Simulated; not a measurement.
WC:

```xyz
2
Lattice="1.6403 -2.1180 0.0000 1.6403 2.1180 0.0000 0.0000 0.0000 4.3094" Properties=species:S:1:pos:R:3 pbc="T T T"
W     1.6403    0.0000    2.1547
C     0.0000    0.0000    0.0000
```

The cell was built by a generator and needn't be a form met in nature.

| Item | Value |
| --- | --- |
| Program | unnamed code |
| Task | relaxation of cell and atoms |
| Functional | HSEsol |
| Potentials or basis | built-in PAW |
| Cutoff | 420 eV (not typed: the program's choice for these potentials) |
| k mesh | 5 × 5 × 3 |
| Occupations | fermi-dirac, width 0.05 eV |
| Spin | no spin polarisation |

At the start: volume 14.97 Å³/atom.

Where does the relaxation end?

It ends after 16 steps and the volume is 10.95 Å³/atom (-26.9 %); space group Cmmm (No. 65, to 0.05 Å).

Step by step:
```
step  energy change (eV)  largest force (eV/Å)  volume (Å³)
   1              0.0000                0.0000        29.94
   2             -0.9481                0.0000        27.56
   3             -1.8528                0.0000        25.60
   4             -2.6665                0.0000        23.97
   5             -3.4102                0.0000        22.46
   6             -3.9105                0.0000        21.35
   7             -4.2505                0.0000        21.76
   8             -4.4575                0.0000        21.06
   9             -4.4833                0.0000        21.94
  10             -4.4889                0.0000        21.99
  11             -4.4915                0.0000        21.87
  12             -4.4915                0.0000        21.86
  13             -4.4936                0.0000        21.86
  14             -4.4937                0.0000        21.89
  15             -4.4937                0.0000        21.89
  16             -4.4937                0.0000        21.89
```

Final structure:
```yaml
crystal:
  lattice:
    - [1.51156, -2.45834, 0.00000]
    - [1.51156, 2.45834, 0.00000]
    - [0.00000, 0.00000, 2.94582]
  atoms:
    - { symbol: W, position: [0.50000, 0.50000, 0.50000] }
    - { symbol: C, position: [0.00000, 0.00000, 0.00000] }
```

Caveat: the k mesh is coarse (spacing up to 0.49 Å⁻¹), so the values aren't converged, least of all with exact exchange; the volume moved by over 15 %; the plane-wave basis is chosen anew once the cell has moved, so the energies of steps on either side of that aren't comparable; the PAW data sets come from PBE, with cores solved anew for the run's functional, which leaves a small shift of forces and pressure.

Timing: the HSEsol cell relaxation behind this (2 atoms in its input) took 77 s of wall time on one NVIDIA H100 GPU, with 2 threads of AMD EPYC 7R13 (Zen 3). The host was shared, and the program was a development build.
